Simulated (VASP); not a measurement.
A run of VASP 6.6.1 is set up as follows.

File INCAR:

```
SYSTEM = TiO
PREC = Accurate
ENCUT = 600
EDIFF = 1E-6
ISMEAR = -1
SIGMA = 0.05
LREAL = .False.
LASPH = .True.
NELM = 60
ALGO = Fast
ISIF = 3
LWAVE = .False.
LCHARG = .False.
GGA = PE
IBRION = 2
NSW = 60
EDIFFG = -0.01
PSTRESS = 100
```

File KPOINTS:

```
Automatic mesh
0
Gamma
  9 9 7
  0 0 0
```

File POSCAR:

```
TiO
1.0
    3.0093900000      0.0000000000      0.0000000000
    0.0000000000      3.0093900000      0.0000000000
    0.0000000000      0.0000000000      3.6804200000
Ti O
1 1
Direct
    0.0000000000      0.0000000000      0.0000000000
    0.0000000000      0.0000000000      0.5000000000
```

Potentials or basis: VASP PAW PBE potentials, release 64 (Ti_sv, O).

Launch:

```bash
$ cat potpaw_PBE.64/Ti_sv/POTCAR potpaw_PBE.64/O/POTCAR > POTCAR
$ mpirun -np 1 vasp_std > vasp.out
```

(1) Estimate the relaxed volume.

(2) Predict the space group after relaxing (to 0.05 Å).

(3) What does it give for the relaxed cell?

(4) Predict the band gap on the k mesh.

Results:

(1) 14.39 Å³/atom.

(2) P4/mmm (No. 123).

(3) a = 2.809 Å, b = 2.809 Å, c = 3.647 Å, α = 90.00°, β = 90.00°, γ = 90.00°.

(4) none (metal or under the smearing width).

Caveat: the cell is relaxed towards a set pressure, so the enthalpy falls and the energy may rise; semilocal functionals often make such compounds metallic where correlation or magnetic order opens a gap, which also shifts bond lengths.

Timing: the PBE cell relaxation behind this (2 atoms in its input) took 2.1 min of wall time on one MPI rank of Intel Xeon Platinum 8488C (Sapphire Rapids). The host was shared with other jobs, which can slow a run.
